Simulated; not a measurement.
**Relaxing an invented Sb2Se5 structure**

Method: DFT PBE, scalar-relativistic, plane waves, PAW. Cutoff 420 eV, Gaussian smearing, Γ-centred meshes. Cell and atoms relax first on a coarse mesh, the cell is then made exact in the group found at 0.06 to 0.08 Å, and last on a converged mesh; the steps can't lower the symmetry of their start. No spin polarisation.

The guess for Sb2Se5 was made by a generator: species swapped into a database cell of B5W2 (R-3m, No. 166), with Se on the B sites and Sb on the W sites. Lengths were set from tabulated atomic sizes, so they are only a guess.

Space group R-3m:H (No. 166). a = 4.332 Å, b = 4.332 Å, c = 30.110 Å, α = 90.00°, β = 90.00°, γ = 120.00°
| atom | site | symmetry | x | y | z |
| --- | --- | --- | --- | --- | --- |
| Sb | 6c | 3m | 0.0000 | 0.0000 | 0.0750 |
| Se | 6c | 3m | 0.0000 | 0.0000 | 0.1860 |
| Se | 6c | 3m | 0.0000 | 0.0000 | 0.3330 |
| Se | 3b | -3m | 0.3333 | 0.6667 | 0.1667 |

The zero of energy is the elements' standard structures at the same level; no fitted shifts are applied.

**Question.** Describe the relaxed structure.

**Answer.** The symmetry stays R-3m (No. 166). The volume per atom grows by 12.0 %, from 23.3 to 26.1 Å³. The shortest distance goes from 2.50 Å (Se–Se) to 2.84 Å (Sb–Se). The ratio c/a of the conventional cell changes by a factor of 1.24. Conventional cell: a = 4.189 Å, c = 36.064 Å. Sb is surrounded by 6 Se at 2.84–2.96 Å; around Se on a site of symmetry 3m lie 3 Se at 2.86 Å and 3 Sb at 2.96 Å; Se on a second site of symmetry 3m has 3 Sb at 2.84 Å; Se on a site of symmetry -3m is surrounded by 6 Se at 2.86 Å.

Space group R-3m:H (No. 166). a = 4.189 Å, b = 4.189 Å, c = 36.064 Å, α = 90.00°, β = 90.00°, γ = 120.00°
| atom | site | symmetry | x | y | z |
| --- | --- | --- | --- | --- | --- |
| Sb | 6c | 3m | 0.3333 | 0.6667 | 0.7435 |
| Se | 6c | 3m | 0.3333 | 0.6667 | 0.8758 |
| Se | 6c | 3m | 0.6667 | 0.3333 | 0.7024 |
| Se | 3b | -3m | 0.6667 | 0.3333 | 0.8333 |

**Question.** How does it come out in energy, and is it a metal?

**Answer.**

| Quantity | Value |
| --- | --- |
| Formation energy | −0.04 eV/atom |
| Gap on the 12×12×12 mesh of the 7-atom cell | 0 eV (a metal) |

The last run used Gaussian smearing of 0.10 eV. The k mesh leaves some 4 meV/atom of noise in the energy of each metallic cell. Weakly bound directions are ill-defined at this level, which has no dispersion term. These runs have no spin–orbit coupling, which can matter for Sb. The reference form of Se is held partly by dispersion forces, which this level lacks. Symmetry constrained the relaxation, so the result can be a saddle point. Another cell of the same search, in C2/m, lies 98 meV/atom lower, so this cell isn't the stable form at this level.

Timing: 3 of the runs behind this (PBE cell relaxation; inputs of 7 atoms) took 29 s to 11 min of wall time each, on one thread of Intel Xeon 6975P-C (Granite Rapids). Launch command: `dft run input.yaml --threads 1 --pin off --max-ram 2560MiB --backend cpu --events-out ev --progress --plain --runs-dir out`. The hosts were shared, so the times are rough. The program was a development build.
